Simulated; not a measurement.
Here is a calculation.

Contents of input:

```
crystal:
  lattice:
    - [2.9485508, 0.0, 0.0]
    - [-1.4742754, 2.5535199, 0.0]
    - [0.0, 0.0, 5.81008227]
  atoms:
    - { symbol: Zr, position: [0.0, 0.0, 0.38862889] }
    - { symbol: As, position: [0.0, 0.0, 0.98608461] }
hamiltonian:
  xc: r2scan50
  pseudopotentials: { kind: paw }
kpoints:
  mp_grid: { grid: [5, 5, 3] }
scf:
  occupations: { method: fermi_dirac, width: 0.05 }
output:
  forces: true
  stress: true
  eigenvalues: true
```

(1) Predict the band gap on the k mesh.

(2) Predict the pressure.

(3) Estimate the largest force.

Results:

(1) none (metal or under the smearing width).

(2) 18.0 GPa.

(3) 3.631 eV/Å.

Caveat: the k mesh is coarse (spacing up to 0.49 Å⁻¹), so the values aren't converged, least of all with exact exchange; so large a pressure means that the cell lies far from this level's equilibrium, or that cutoff or potentials fall short; the PAW data sets come from PBE, with cores solved anew for the run's functional, which leaves a small shift of forces and pressure; forces of over 1 eV/Å show positions far from the minimum, so gaps and moduli don't describe the material at rest; the thresholds are loose for stress.

Run time: the r2SCAN50 single point behind this (2 atoms in its input) needed 24 s on one NVIDIA H100 GPU, with 2 threads of AMD EPYC 7R13 (Zen 3). The host was shared, so the time is rough. The program was a development build.
